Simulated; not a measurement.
# What strain does to CaSe (zincblende)

CaSe (zincblende), relaxed with r2SCAN in a plane-wave code. The symmetry is F-43m (No. 216, cubic); a = 6.559 Å in the conventional setting, 35.27 Å³ an atom. Around Ca lie 4 Se at 2.84 Å; around Se lie 4 Ca at 2.84 Å.

The axes x, y and z are those of this cell:
```yaml
crystal:
  lattice:
    - [0.00000, 3.27956, 3.27956]
    - [3.27956, 0.00000, 3.27956]
    - [3.27956, 3.27956, 0.00000]
  atoms:
    - { symbol: Ca, position: [0.00000, 0.00000, 0.00000] }
    - { symbol: Se, position: [0.25000, 0.25000, 0.25000] }
```

Unstrained: The PBE gap is indirect, 3.202 eV (Γ–K (0.72 of the way from Γ) to Γ), below the direct gap of 3.300 eV at Γ. With r2SCAN the valence top lies at Γ–K (0.72 of the way from Γ) and the conduction bottom at Γ, 3.698 eV higher; the smallest vertical gap, at Γ, is 3.790 eV. The HSE06 gap is indirect, 4.091 eV (Γ–K (0.67 of the way from Γ) to Γ), below the direct gap of 4.174 eV at Γ. Meshes: PBE 6×6×6, r2SCAN 6×6×6, HSE06 4×4×4. Strains are changes of length per length, and xy shears are angles. After each strain the atoms were relaxed again with r2SCAN within the symmetry that the strain leaves, so tilts or polar shifts that break it weren't tested; points keep the names that they have in the unstrained zone. The cell comes from a prototype generator: it can be a known phase or a hypothetical one. Spin polarisation is off.

Changes of the least gap in eV (an overlap counts as a negative gap):

| strain | volume change (%) | space group | PBE | r2SCAN | HSE06 | G0W0@PBE (mesh) | energy rise, r2SCAN (meV/atom) |
| --- | --- | --- | --- | --- | --- | --- | --- |
| epitaxial +4.0 % in the plane normal to [111], free normal strain -4.90 % | +2.9 | R3m | -0.285 | -0.307 | – | -0.36 | 15.5 |
| isotropic -3.0 % on every length | -8.7 | F-43m | +0.283 | +0.210 | – | +0.28 | 34.3 |
| epitaxial -1.5 % in the xy plane, free normal strain +2.46 % | -0.6 | I-4m2 | -0.049 | -0.049 | – | -0.05 | 0.8 |
| xy shear, engineering strain (angle) +0.5 % | 0.0 | Imm2 | -0.008 | -0.009 | – | -0.01 | 0.0 |
| uniaxial -3.0 % along z | -3.0 | I-4m2 | +0.068 | +0.072 | – | +0.05 | 3.8 |

Unstrained, G0W0@PBE with 294 empty bands, a screening cutoff of 150 eV and a 4×4×4 mesh gives 4.56 eV on its mesh; the band count follows the volume. The G0W0 figures hold for the stated bands, cutoff and mesh and aren't extrapolated.

Epitaxial +4.0 % in the plane normal to [111], free normal strain -4.90 %. r2SCAN: the gap goes from 3.698 to 3.391 eV (-0.307 eV); it turns from indirect (Γ–K (0.72) → Γ) to direct (Γ). Stress change with r2SCAN, compression positive: xx -1.18, yy -1.18, zz -1.18, xy +0.57, xz +0.57, yz +0.57 GPa.

Isotropic -3.0 % on every length. r2SCAN: the gap goes from 3.698 to 3.908 eV (+0.210 eV); the edges go from Γ–K (0.72) → Γ to Γ–K (0.83) → X. Stress change with r2SCAN, compression positive: xx +3.85, yy +3.85, zz +3.85 GPa.

Epitaxial -1.5 % in the xy plane, free normal strain +2.46 %. r2SCAN: the gap goes from 3.698 to 3.649 eV (-0.049 eV); the edges go from Γ–K (0.72) → Γ to (0.292, 0.292, -0.406) → Γ. Stress change with r2SCAN, compression positive: xx +0.27, yy +0.27, zz 0.00 GPa.

Xy shear, engineering strain (angle) +0.5 %. r2SCAN: the gap goes from 3.698 to 3.689 eV (-0.009 eV). Stress change with r2SCAN, compression positive: xx 0.00, yy 0.00, zz 0.00, xy -0.05 GPa.

Uniaxial -3.0 % along z, other directions held. r2SCAN: the gap goes from 3.698 to 3.770 eV (+0.072 eV); the edges go from Γ–K (0.72) → Γ to L → Γ. Stress change with r2SCAN, compression positive: xx +1.10, yy +1.10, zz +1.16 GPa.

Spin-orbit coupling is left out.

Where an edge lies off the special points, it is a point of the mesh or the k point where a search put PBE's edge or least direct gap, reused for the other functionals, whose own edges may lie a little apart.

Coordinates of k points refer to the reciprocal vectors of the primitive cell of the runs.

The meshes of the hybrids are coarse, so their gaps aren't converged to the digits shown.

Time and hardware: 19 timed runs behind this (inputs of 2 atoms) needed 0.92 s to 3.4 min of wall time each (median 3.6 s), on 4 threads of Arm Neoverse V1. For example: PBE single point (6 runs), 0.92 to 2.2 s each; r2SCAN single point (6 runs), 2.2 to 4.9 s each; HSE06 single point, 17 s. Launch command: `dft run input.yaml --threads 4 --pin off --max-ram 4608MiB --backend cpu --events-out ev --progress --plain --runs-dir out`. This isn't a like-for-like benchmark. The hosts were shared, so the times are rough. The program was a development build.
